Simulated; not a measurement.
The elements of this relaxed trial crystal are hidden behind letters.

```
lattice vectors (Å)
  -3.0070    3.0070    2.9775
   3.0070   -3.0070    2.9775
   3.0070    3.0070   -2.9775
fractional positions
X 0.0000 0.0000 0.0000
Z 0.5000 0.5000 0.0000
Q 0.2759 0.2759 0.5518
Q 0.7241 0.7241 0.4482
Q 0.2759 0.7241 0.0000
Q 0.7241 0.2759 0.0000
```

The calculation used an electronic-structure code, DFT PBE, scalar-relativistic, plane waves, PAW. Settings of the last relaxation (6-atom cell): 420 eV, 8×8×8 k points, Gaussian smearing of 0.10 eV, collinear spin.

- Space group: I4/mmm (No. 139)
- Conventional cell: a = 6.014 Å, c = 5.955 Å
- Volume per atom: 17.95 Å³
- Density: 4.42 g/cm³
- Energy over the elements: −1.14 eV/atom
- Gap on the 8×8×8 mesh of the 6-atom cell: 0 eV (a metal)
- Net moment per atom: 0.33 μB

Energies are uncorrected and count from the elements' standard states at the same level.

**Question.** X is a d-block element of period 5, Z is a d-block element of period 5 and Q is a p-block element of period 2. Which elements are they?

**Answer.** X = Ag, Z = Rh, Q = F, so the formula is AgRhF4. Density times volume gives a mean mass of 4.42 × 17.95/1.6605 = 47.8 u per atom, and this set has 47.8 u. Around Ag lie 4 F at 2.35 Å and 2 Rh at 2.98 Å; Rh is surrounded by 4 F at 1.91 Å and 2 Ag at 2.98 Å; around F lie 1 Rh at 1.91 Å and 1 Ag at 2.35 Å. Swapping Ag and Rh leaves the mass as it is, so only the distances can place them.

The magnetic state reached may not be the lowest. Symmetry constrained the relaxation, so the result can be a saddle point. Another cell of the same search, in Cmmm, lies 182 meV/atom lower, so this cell isn't the stable form at this level.

Cost: 3 of the runs behind this (PBE cell relaxation; inputs of 6 atoms) needed 63 s to 3.6 min of wall time each, on one thread of Arm Neoverse V1. Launch command: `dft run input.yaml --threads 1 --pin off --max-ram 2560MiB --backend cpu --events-out ev --progress --plain --runs-dir out`. The hosts were shared, and the program was a development build.
